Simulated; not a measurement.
## SiO₂: phonon heat capacity and phonon entropy against temperature

Harmonic vibrational free energy, entropy and heat capacity at constant volume, per atom, from the force constants of a q mesh, imaginary modes left out; plane waves with PAW datasets, Gamma-centred k mesh. The results are calculated, by an electronic-structure code.

Structure of every row (space group R-3m, No. 166):
```
CELL_PARAMETERS angstrom
2.32730 -1.34370 0.01220
2.32730 1.34370 0.01220
-1.57670 0.00000 4.56640
ATOMIC_POSITIONS crystal
Si 0.50000 0.50000 0.00000
O 0.23338 0.23338 0.19999
O 0.76662 0.76662 0.80001
```

Settings of every row: functional PBE; dispersion D3(BJ); spin none; wave cutoff 420 eV; k mesh 12x12x6; occupations fixed; smearing width 0 eV; pressure 0 GPa; phonon method linear response; q mesh 4x4x2.

Limits: image ties in doubt; phonon interpolation lacks quadrupole term; the cell comes from a prototype or a list of computed structures and needn't be the stable phase.

| row | temperature (K) | phonon heat capacity (kB/atom) | phonon entropy (kB/atom) | phonon free energy (meV/atom) |
| --- | --- | --- | --- | --- |
| 1 | 200 | 1.077 | 0.597 | 98.4 |
| 2 | 300 | 1.742 | 1.168 | 90.9 |
| 3 | 400 | 2.159 | 1.731 | 78.3 |
| 4 | 500 | ? | ? | ? |
| 5 | 600 | 2.569 | 2.697 | 39.9 |
| 6 | 700 | 2.673 | 3.102 | 14.8 |
| 7 | 800 | 2.744 | 3.464 | -13.5 |
| 8 | 900 | 2.795 | 3.79 | -44.8 |
| 9 | 1000 | 2.832 | 4.086 | -78.7 |

Question: what phonon heat capacity and phonon entropy should row 4 give?

Worked fit of phonon heat capacity. At high temperature a harmonic heat capacity falls short of its limit by a term in 1/T², so take t = (100 K / T)². The shown rows have t = 0.25, 0.11111, 0.0625, 0.02778, 0.02041, 0.01562, 0.01235, 0.01. Least squares give phonon heat capacity = 2.9539 − 13.9755 × t + 25.913 × t² kB/atom; a straight line predicts inner rows, each left out in turn, worse (root mean square 0.15 against 0.031 kB/atom). The rows lie off it by -0.003, 0.021, -0.023, -0.017, -0.006, 0.002, 0.010, 0.015 (root mean square 0.014 kB/atom), a smooth pattern that one more power would take up: the form is only approximate. The constant, 2.9539 kB/atom, is to be held against the harmonic limit of 3 k_B an atom. The withheld row has t = 0.04, so the fit gives 2.9539 − 13.9755 × (0.04) + 25.913 × (0.04)² = 2.436 kB/atom.

The calculation gave 2.411 kB/atom. The fit lies 0.025 kB/atom (1 % of the value, 1.4 % of the column's range) above it; its largest miss of a shown row is 0.023 kB/atom.

Worked fit of phonon entropy. Entropy rises as the heat capacity times the change of ln T, so take t = ln(T / 300 K). The shown rows have t = -0.4055, 0, 0.2877, 0.6931, 0.8473, 0.9808, 1.0986, 1.204. Least squares give phonon entropy = 1.1972 + 1.75093 × t + 0.55635 × t² kB/atom; a straight line predicts inner rows, each left out in turn, worse (root mean square 0.13 against 0.027 kB/atom). The rows lie off it by 0.018, -0.029, -0.016, 0.019, 0.022, 0.014, -0.002, -0.026 (root mean square 0.02 kB/atom), a smooth pattern that one more power would take up: the form is only approximate. The slope at t = 0, 1.75 kB/atom, estimates the heat capacity at 300 K. The withheld row has t = 0.5108, so the fit gives 1.1972 + 1.75093 × (0.5108) + 0.55635 × (0.5108)² = 2.237 kB/atom.

The calculation gave 2.243 kB/atom. The fit lies 0.006 kB/atom (0.17 % of the column's range) below it; its largest miss of a shown row is 0.029 kB/atom.

The other values of row 4: phonon free energy 61.2 meV/atom.

The PBE+D3(BJ) phonon run behind this took 10 min on one thread of Intel Xeon 6975P-C (Granite Rapids), with a peak memory of 1 GiB. Command: `dft run input.yaml --threads 1 --pin off --max-ram 2560MiB --backend cpu --events-out ev --progress --plain --runs-dir out`. The host was shared, so the time is rough. The program was a development build.
